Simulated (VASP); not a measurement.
# AlNi: relaxed cell and band gap, by functional

AlNi, Pm-3m (no. 221), 2 atoms in the cell.

| Functional | Volume (Å³/atom) | Change from the starting volume (fraction) | Gap, path and mesh (eV) | Moment (μB/cell) | Time (s) |
|---|---|---|---|---|---|
| tau-HCTH (libxc) | 11.73 | -0.019 | 0.00 | 0.00 | 139 |
| MN15-L (libxc) | 11.67 | -0.024 | 0.00 | 0.00 | 334 |
| PKZB (libxc) | 11.99 | 0.002 | 0.00 | 0.00 | 324 |
| mBEEF (libxc) | 11.61 | -0.029 | 0.00 | 0.00 | 184 |
| r2SCAN (libxc) | 11.71 | -0.021 | 0.00 | 0.00 | 128 |

## Input of the first row

INCAR.step1:
```
SYSTEM = AlNi
  PREC = Accurate
  ENCUT = 600
  EDIFF = 1E-5
  ISMEAR = 1
  SIGMA = 0.1
  LREAL = .FALSE.
  LASPH = .TRUE.
  GGA_COMPAT = .FALSE.
  ALGO = Normal
  NELM = 150
  ISIF = 2
  LWAVE = .TRUE.
  LCHARG = .FALSE.
  ISPIN = 2
  MAGMOM = 1 0
  LORBIT = 11
  LMAXMIX = 4
  GGA = PE
  KPAR = 4
```

INCAR.step2, as INCAR.step1 but for:
```
- EDIFF = 1E-5
- ISIF = 2
- LWAVE = .TRUE.
- GGA = PE
+ EDIFF = 1E-7
+ ISIF = 3
+ LWAVE = .FALSE.
+ METAGGA = LIBXC
+ LIBXC1 = MGGA_X_TAU_HCTH
+ LIBXC2 = GGA_C_TAU_HCTH
+ LMIXTAU = .TRUE.
+ IBRION = 2
+ EDIFFG = -0.005
+ NSW = 60
+ ISTART = 1
```

INCAR.step3, as INCAR.step2 but for:
```
- NSW = 60
- ISTART = 1
+ NSW = 40
```

INCAR.step4, as INCAR.step3 but for:
```
- ISIF = 3
- IBRION = 2
- EDIFFG = -0.005
- NSW = 40
+ ISIF = 2
+ NBANDS = 18
```

KPOINTS:
```
k-points
0
Gamma
  9 9 9
```

KPOINTS_OPT:
```
path GXMGRX,MR
8
line-mode
reciprocal
 0.0000000000  0.0000000000  0.0000000000  G
 0.0000000000  0.5000000000  0.0000000000  X

 0.0000000000  0.5000000000  0.0000000000  X
 0.5000000000  0.5000000000  0.0000000000  M

 0.5000000000  0.5000000000  0.0000000000  M
 0.0000000000  0.0000000000  0.0000000000  G

 0.0000000000  0.0000000000  0.0000000000  G
 0.5000000000  0.5000000000  0.5000000000  R

 0.5000000000  0.5000000000  0.5000000000  R
 0.0000000000  0.5000000000  0.0000000000  X

 0.5000000000  0.5000000000  0.0000000000  M
 0.5000000000  0.5000000000  0.5000000000  R
```

POSCAR.step1:
```
AlNi
1.0
    2.8810000000      0.0000000000      0.0000000000
    0.0000000000      2.8810000000      0.0000000000
    0.0000000000      0.0000000000      2.8810000000
Ni Al
1 1
Direct
    0.5000000000      0.5000000000      0.5000000000
    0.0000000000      0.0000000000      0.0000000000
```

Commands (each step's output is kept before the next begins):
```
cat potpaw_PBE.64/Ni/POTCAR potpaw_PBE.64/Al/POTCAR > POTCAR
cp INCAR.step1 INCAR
cp POSCAR.step1 POSCAR
mpirun -np 4 vasp_std > vasp.out
cp INCAR.step2 INCAR
mpirun -np 4 vasp_std > vasp.out
cp CONTCAR POSCAR
rm WAVECAR CHG
cp INCAR.step3 INCAR
mpirun -np 4 vasp_std > vasp.out
cp CONTCAR POSCAR
rm WAVECAR CHG
cp INCAR.step4 INCAR
mpirun -np 4 vasp_std > vasp.out
```

Changes of the last row against the first:
```
(steps 2 and 3 and 4)
- LIBXC1 = MGGA_X_TAU_HCTH
- LIBXC2 = GGA_C_TAU_HCTH
+ LIBXC1 = MGGA_X_R2SCAN
+ LIBXC2 = MGGA_C_R2SCAN
```

VASP 6.6.1 took 139 s on 4 cores (Intel Xeon Platinum 8259CL @ 2.50GHz (Skylake/Cascade Lake)), a shared host.
